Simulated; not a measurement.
The calculation used an electronic-structure code, DFT PBE, scalar-relativistic, plane waves, PAW, and for the lanthanide a 4f-in-core norm-conserving potential. Settings: cutoff 690 eV, Γ-centred meshes spaced at most about 0.3 Å⁻¹, and about 0.25 Å⁻¹ or finer for metals (2π included), Gaussian smearing. No spin polarisation.

These are static total energies at zero pressure.

Two relaxed structures of NaSmBr3:

A.

```
CELL_PARAMETERS angstrom
7.77056 0.00000 0.00000
-3.88528 6.72950 0.00000
0.00000 0.00000 5.34141
ATOMIC_POSITIONS crystal
Na 0.00000 0.00000 0.00000
Sm 0.00000 0.00000 0.50000
Br 0.31828 0.00000 0.00000
Br 0.00000 0.31828 0.00000
Br 0.68172 0.68172 0.00000
```

B.

```
CELL_PARAMETERS angstrom
5.26348 0.00000 0.00000
0.00000 5.26348 0.00000
0.00000 0.00000 5.26348
ATOMIC_POSITIONS crystal
Na 0.50000 0.50000 0.50000
Sm 0.00000 0.00000 0.00000
Br 0.50000 0.50000 0.00000
Br 0.00000 0.50000 0.50000
Br 0.50000 0.00000 0.50000
```

Task: Which would you expect to be lower, and how large is the difference?

Result: B is lower, by 0.71 eV/atom. A has space group P-62m (No. 189), 55.9 Å³/atom and no gap on its mesh; B has the cubic perovskite type, space group Pm-3m (No. 221), 29.2 Å³/atom and no gap. Counting Br atoms around Na and Sm (those within 1.25 times the shortest such distance or 1.15 times the sum of covalent radii, 1.27 where that leaves under three), A has Na 3, Sm 6 and B has Na 6, Sm 12. In A, Na is surrounded by 3 Br at 2.47 Å and 2 Sm at 2.67 Å; around Sm lie 2 Na at 2.67 Å and 6 Br at 3.64 Å; around Br lies 1 Na at 2.47 Å. In B, around Na lie 6 Br at 2.63 Å; Sm is surrounded by 12 Br at 3.72 Å; around Br lie 2 Na at 2.63 Å, 4 Sm at 3.72 Å and 8 Br at 3.72 Å. Both come from invented guesses. The lowest form computed isn't among them: it has the cubic perovskite type, space group Pm-3m (No. 221), 37.6 Å³/atom and lies 0.42 eV/atom below the best shown.

No dispersion correction is applied, so the spacing and binding between layers, chains or molecules are poorly described (P-62m), and this can change margins and order among such cells. In P-62m, Pm-3m an odd number of valence electrons (the lanthanide is held trivalent, its 4f shell in the core) allows no gap without spin; another valence of the lanthanide, a larger cell or a magnetic state could open one. Cells relaxed within their symmetry can be saddle points. Some candidate types were left out of the draw beforehand, so a known form may be missing.

The lanthanide is trivalent by construction, without f bands, f moments or other valences.
